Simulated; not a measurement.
The elements of this relaxed trial crystal are hidden behind letters.

```
lattice vectors (Å)
   4.3615    0.0000    0.0000
  -2.1807    3.7771    0.0000
   0.0000    0.0000    9.1906
fractional positions
X 0.6667 0.3333 0.0000
Z 0.6667 0.3333 0.7199
Z 0.6667 0.3333 0.2801
Q 0.0000 0.0000 0.6555
Q 0.0000 0.0000 0.3445
Q 0.3333 0.6667 0.0000
```

All numbers below come from DFT PBE, scalar-relativistic, plane waves, PAW. Cutoff 420 eV, Γ-centred 12×12×4 mesh (6-atom cell), Gaussian smearing of 0.10 eV, collinear spin.

- Space group: P-6m2 (No. 187)
- Conventional cell: a = 4.361 Å, c = 9.191 Å
- Volume per atom: 25.23 Å³
- Density: 6.20 g/cm³
- Formation energy: +0.17 eV/atom
- Gap on the 12×12×4 mesh of the 6-atom cell: 0 eV (a metal)
- Net moment per atom: 0.53 μB

Energies are uncorrected and count from the elements' standard states at the same level.

Task: X is a d-block element of period 4, Z is a d-block element of period 4 and Q is a p-block element of period 5. Which elements are they?

Result: X = Fe, Z = Cu, Q = Te, so the formula is FeCu2Te3. Density times volume gives a mean mass of 6.20 × 25.23/1.6605 = 94.2 u per atom, and this set has 94.3 u. Around Fe lie 3 Te at 2.52 Å and 2 Cu at 2.57 Å; Cu has 1 Fe at 2.57 Å and 3 Te at 2.59 Å; around Te on a site of symmetry 3m lie 3 Cu at 2.59 Å and 1 Te at 2.86 Å; 1 more site not described. Other sets within the hints have nearly the same mass, so mass alone doesn't settle it; this one was computed.

These runs have no spin–orbit coupling, which can matter for Te. Another magnetic order may lie lower. A structure relaxed within its symmetry needn't be a true minimum.

Timing: of two of the runs behind this (PBE cell relaxation; inputs of 6 atoms), the shorter took 2 min of wall time and the longer 8.7 min, on 1 to 4 threads of Arm Neoverse V1. Launch command of the longer: `dft run input.yaml --threads 1 --pin off --max-ram 2560MiB --backend cpu --events-out ev --progress --plain --runs-dir out`. The hosts were shared, so the times are rough. The program was a development build.
